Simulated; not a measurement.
Theory: DFT PBE, scalar-relativistic, plane waves, PAW. All cells share a 420 eV cutoff and Γ-centred k meshes spaced about 0.3 Å⁻¹ or finer (0.25 for metals, 2π included). No spin polarisation in the final relaxations.

Temperature and zero-point effects are left out. All come from trial cells, and lower structures may exist.

Question: Order these relaxed structures of La2TaO5 by energy, lowest first, with the energy over the lowest of them.
A.

```
CELL_PARAMETERS angstrom
2.03908 -6.10849 0.00000
2.03908 6.10849 0.00000
0.00000 0.00000 11.01073
ATOMIC_POSITIONS crystal
La 0.13823 0.86177 0.92101
La 0.13823 0.86177 0.57899
La 0.86177 0.13823 0.42101
La 0.86177 0.13823 0.07899
Ta 0.83403 0.16597 0.75000
Ta 0.16597 0.83403 0.25000
O 0.94553 0.05447 0.87779
O 0.94553 0.05447 0.62221
O 0.72986 0.27014 0.90691
O 0.72986 0.27014 0.59309
O 0.05447 0.94553 0.37779
O 0.05447 0.94553 0.12221
O 0.27014 0.72986 0.40691
O 0.27014 0.72986 0.09309
O 0.30100 0.69900 0.75000
O 0.69900 0.30100 0.25000
```

B.

```
CELL_PARAMETERS angstrom
-4.52345 4.52345 3.09637
4.52345 -4.52345 3.09637
4.52345 4.52345 -3.09637
ATOMIC_POSITIONS crystal
La 0.61214 0.17396 0.78610
La 0.38786 0.82604 0.21390
La 0.82604 0.61214 0.43818
La 0.17396 0.38786 0.56182
Ta 0.77397 0.77397 0.00000
Ta 0.22603 0.22603 0.00000
O 0.63458 0.53743 0.71558
O 0.82185 0.91900 0.28442
O 0.91900 0.63458 0.09715
O 0.53743 0.82185 0.90285
O 0.17815 0.08100 0.71558
O 0.36542 0.46257 0.28442
O 0.46257 0.17815 0.09715
O 0.08100 0.36542 0.90285
O 0.75000 0.25000 0.50000
O 0.25000 0.75000 0.50000
```

C.

```
CELL_PARAMETERS angstrom
-1.95433 1.95433 7.84151
1.95433 -1.95433 7.84151
1.95433 1.95433 -7.84151
ATOMIC_POSITIONS crystal
La 0.34002 0.34002 0.00000
La 0.65998 0.65998 0.00000
Ta 0.00000 0.00000 0.00000
O 0.50231 0.00231 0.50000
O 0.99769 0.49769 0.50000
O 0.87270 0.87270 0.00000
O 0.12730 0.12730 0.00000
O 0.25000 0.75000 0.50000
```

Answer: B (0 meV/atom), A (129 meV/atom), C (212 meV/atom). Forms: B I4/m; A Cmcm; C I-4m2. Counting O atoms around La and Ta (those within 1.25 times the shortest such distance or 1.15 times the sum of covalent radii; a plus sign parts nearer from farther groups): B has La 8, Ta 4; A has La 5+1, Ta 6; C has La 2+4, Ta 6.

Spin–orbit coupling, which can matter for Ta, is left out. In I-4m2 an odd number of electrons in the primitive cell allows no gap without spin; a larger cell or a magnetic state could open one. A magnetic state wasn't ruled out in cells without spin, among them Cmcm. Cells relaxed within their symmetry can be saddle points. Some types were kept out of the candidates beforehand, so the set may lack a known form.

Cost: 6 of the runs behind this (PBE cell relaxation; inputs of 8 to 16 atoms) took 1.8 to 20 min of wall time each (median 5.1 min), on one thread of Intel Xeon Platinum 8259CL (Skylake/Cascade Lake). Launch command: `dft run input.yaml --threads 1 --pin off --max-ram 2560MiB --backend cpu --events-out ev --progress --plain --runs-dir out`. The hosts were shared, so the times are rough. The program was a development build.
